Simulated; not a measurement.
# Calculated quadrupolar parameters for TaF5

The cell is a structure deposited in the COD, its atoms then relaxed with PBE in this cell.

```cif
data_TaF5
_symmetry_space_group_name_H-M 'C2/m'
_symmetry_Int_Tables_number 12
_cell_length_a 9.5462
_cell_length_b 14.3678
_cell_length_c 5.0174
_cell_angle_alpha 90.000
_cell_angle_beta 97.086
_cell_angle_gamma 90.000
loop_
_atom_site_label
_atom_site_type_symbol
_atom_site_symmetry_multiplicity
_atom_site_Wyckoff_symbol
_atom_site_fract_x
_atom_site_fract_y
_atom_site_fract_z
Ta1 Ta 4 i 0.2619 0.0000 0.2398
Ta3 Ta 4 h 0.5000 0.7045 0.5000
F5 F 4 i 0.3448 0.0000 0.6009
F7 F 4 i 0.1306 0.0000 0.9306
F9 F 8 j 0.6200 0.7896 0.3710
F13 F 8 j 0.1227 0.0961 0.3780
F17 F 8 j 0.3707 0.0969 0.1390
F21 F 8 j 0.6109 0.6869 0.8322
```

One atom of each set is listed; the run and its k-mesh use a cell of 24 atoms with edges of 8.63, 8.63, 5.02 Å.

The numbers come from a DFT calculation (PBE, plane waves and PAW, scalar-relativistic, 420 eV cutoff, Γ-centred 3×3×4 k-points, fixed occupations).

C_Q = eQV_zz/h, which is 24.18 MHz for Q = 1 b and V_zz = 10²¹ V/m²; η = (V_xx − V_yy)/V_zz.

181Ta: I = 7/2, Q = 3170 mb. Nuclear quadrupole moments: year-2017 set (Pyykkö).

```tsv
site	atoms	first shell	V_zz (10²¹ V/m²)	η	C_Q (MHz)
Ta1	2	6 F at 1.84–2.09 Å	-33.5	0.28	-2569
Ta3	2	6 F at 1.85–2.09 Å	-34.3	0.20	-2628
F5	2	1 Ta at 1.89 Å	4.20	0.10	–
F7	2	1 Ta at 1.87 Å	4.33	0.20	–
F9	4	1 Ta at 1.85 Å	4.20	0.44	–
F13	4	2 Ta at 2.09 Å, angle 173°	11.54	0.28	–
F17	4	1 Ta at 1.84 Å	4.16	0.44	–
F21	4	1 Ta at 1.88 Å	3.89	0.21	–
```

At F9 and F17 V_zz points along its bond to Ta (within 5°) in each case. At F13 V_zz points along the line of its two bonds (within 1°).

F has no stable isotope with a ground-state quadrupole moment in the table, so no C_Q is given.

Without spin–orbit coupling the gradients at and beside Ta can be off by some per cent, at some sites by more. With these PAW files V_zz is typically within 2 to 3 % of all-electron values, but misses above 10 % occur on Ta.

Run time: the run behind this (24 atoms in its input) took 5.1 min on one thread of Arm Neoverse V1. Command: `dft run input.yaml --threads 1 --pin off --max-ram 3072MiB --backend cpu --events-out ev --progress --plain --runs-dir out`. The host was shared with other jobs. The program was a development build.
